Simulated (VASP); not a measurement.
## RbH: single point with PBE

RbH:

```
Rb H
1.0
     0.00000    3.43041    3.43041
     3.43041    0.00000    3.43041
     3.43041    3.43041    0.00000
Rb H
1 1
Cartesian
  0.0000 0.0000 0.0000
  1.7152 1.7152 1.7152
```

The cell was built by a generator and needn't be a form met in nature.

The cell isn't the ideal one: hydrostatic strain +4.2%.

```json
{"Program": "VASP 6.6.1", "Task": "single point", "Functional": "PBE", "Potentials or basis": "VASP PAW PBE potentials, release 64 (Rb_sv, H)", "Cutoff": "520 eV", "k mesh": "6 × 6 × 6", "Occupations": "fermi-dirac, width 0.02 eV", "Spin": "no spin polarisation"}
```

| Quantity | Value |
| --- | --- |
| Pressure | -0.8 GPa |
| Band gap on the k mesh | 3.39 eV, indirect (least direct gap 3.40 eV) |

Levels at points of the mesh, in eV from the valence-band top:
| k point | band 1 | band 2 | band 3 | band 4 | band 5 | band 6 | band 7 | band 8 | band 9 | band 10 |
| --- | --- | --- | --- | --- | --- | --- | --- | --- | --- | --- |
| (0.00, 0.00, 0.00) | -26.27 | -10.31 | -10.31 | -10.31 | -1.17 | 4.60 | 6.13 | 6.13 | 6.13 | 7.76 |
| (0.50, 0.00, 0.00) | -26.27 | -10.46 | -10.33 | -10.33 | -0.28 | 3.43 | 6.06 | 6.06 | 6.75 | 8.61 |
| (0.50, 0.50, 0.00) | -26.26 | -10.46 | -10.36 | -10.36 | 0.00 | 3.40 | 4.70 | 7.47 | 7.47 | 8.08 |

Run time: 14 s on 1 thread of Intel(R) Xeon(R) 6975P-C (Granite Rapids), with other jobs on the host, peak memory 0.2 GiB.

A k mesh can miss the band edges.
